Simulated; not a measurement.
The calculation used an electronic-structure code, DFT PBE, scalar-relativistic, plane waves, PAW. Settings: cutoff 420 eV, Γ-centred meshes spaced at most about 0.3 Å⁻¹, and about 0.25 Å⁻¹ or finer for metals (2π included), Gaussian smearing. Cells run with spin keep no moment; the others have no spin polarisation.

These are static total energies at zero pressure.

Two forms of Li₂TiO₂ were relaxed alike.

A.

```
Li Ti O
1.0
     2.97878    0.00000    0.00000
    -1.48939    2.57970    0.00000
     0.00000    0.00000    5.70109
Li Ti O
2 1 2
Direct
  0.66667 0.33333 0.36146
  0.33333 0.66667 0.63854
  0.00000 0.00000 0.00000
  0.33333 0.66667 0.24815
  0.66667 0.33333 0.75185
```

B.

```
Li Ti O
1.0
    -1.46387    1.91844    4.69516
     1.46387   -1.91844    4.69516
     1.46387    1.91844   -4.69516
Li Ti O
2 1 2
Cartesian
  0.0000 0.0000 2.8468
  0.0000 0.0000 6.5435
  0.0000 0.0000 0.0000
  0.0000 1.9184 3.3412
  1.4639 0.0000 1.3540
```

**Question.** Which is lower in energy, and by how much?

**Answer.** B is lower, by 109 meV/atom. A has space group P-3m1 (No. 164), 8.8 Å³/atom and no gap on its mesh; B has space group Immm (No. 71), 10.5 Å³/atom and no gap. Counting O atoms around Li and Ti (those within 1.25 times the shortest such distance or 1.15 times the sum of covalent radii; a plus sign parts nearer from farther groups), A has Li 3+1, Ti 6 and B has Li 4, Ti 4. The lower one is the more open, so pressure narrows the difference. In A, around Li lie 3 O at 1.84 Å, 1 O at 2.23 Å, 3 Li at 2.34 Å and 3 Ti at 2.68 Å; Ti is surrounded by 6 O at 2.23 Å and 6 Li at 2.68 Å; O is surrounded by 3 Li at 1.84 Å, 1 Li at 2.23 Å and 3 Ti at 2.23 Å. In B, Li has 4 O at 1.98–2.09 Å, 4 Li at 2.61 Å, 1 Ti at 2.85 Å, 2 Li at 2.93 Å and 4 Ti at 3.04 Å; Ti has 4 O at 1.99 Å, 2 Li at 2.85 Å, 2 Ti at 2.93 Å and 8 Li at 3.04 Å; O is surrounded by 4 Li at 1.98–2.09 Å and 2 Ti at 1.99 Å. Both come from invented guesses.

A magnetic state wasn't ruled out in cells without spin, among them Immm. Cells relaxed within their symmetry can be saddle points.
